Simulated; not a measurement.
Input and command of a calculation (plane waves; scalar-relativistic PAW potentials unless the input names others):

```yaml
crystal:
  lattice:
    - [4.1442993175, 0.0, 0.0]
    - [-2.0721496588, 3.5890684899, 0.0]
    - [0.0, 0.0, 6.4967139621]
  Atoms:
    - { symbol: Ge, position: [0.3333333333, 0.6666666667, 0.25] }
    - { symbol: Ge, position: [0.6666666667, 0.3333333333, 0.75] }
    - { symbol: Hg, position: [0.0, 0.0, 0.0] }
    - { symbol: Hg, position: [0.0, 0.0, 0.5] }
basis:
  ecutwfc: 420
kpoints:
  mp_grid: { grid: [12, 12, 8] }
hamiltonian:
  xc: pbe
scf:
  occupations: { method: gaussian, width: 0.1 }
  max_iter: 50
output:
  forces: true
  eigenvalues: true
  stress: true
```

```bash
dft run input.yaml --threads 1 --pin off --max-ram 2560MiB --backend cpu --events-out ev --progress --plain --runs-dir out
```

**Question.** Will this input run?

**Answer.** The program refuses it, because of a misspelt key (the key crystal.atoms typed as Atoms). With the key spelt rightly it is accepted.

Abridged log:
```
Error: YAML parse error: error: line 6 column 3: unknown field `Atoms`, expected one of checkpoint, saddle_side, structure_sha256, lattice, periodic, space_group, setting, atoms, reduce_to_primitive, conventional_axes, supercell, defects, symmetry, host
 --> <input>:6:3
  |
4 |     - [-2.0721496588, 3.5890684899, 0.0]
5 |     - [0.0, 0.0, 6.4967139621]
6 |   Atoms:
  |   ^ unknown field `Atoms`, expected one of checkpoint, saddle_side, structure_sha256, lattice, periodic, space_group, setting, atoms, reduce_to_primitive, conventional_axes, supercell, defects, symmetry, host
7 |     - { symbol: Ge, position: [0.3333333333, 0.6666666667, 0.25] }
8 |     - { symbol: Ge, position: [0.6666666667, 0.3333333333, 0.75] }
  |
```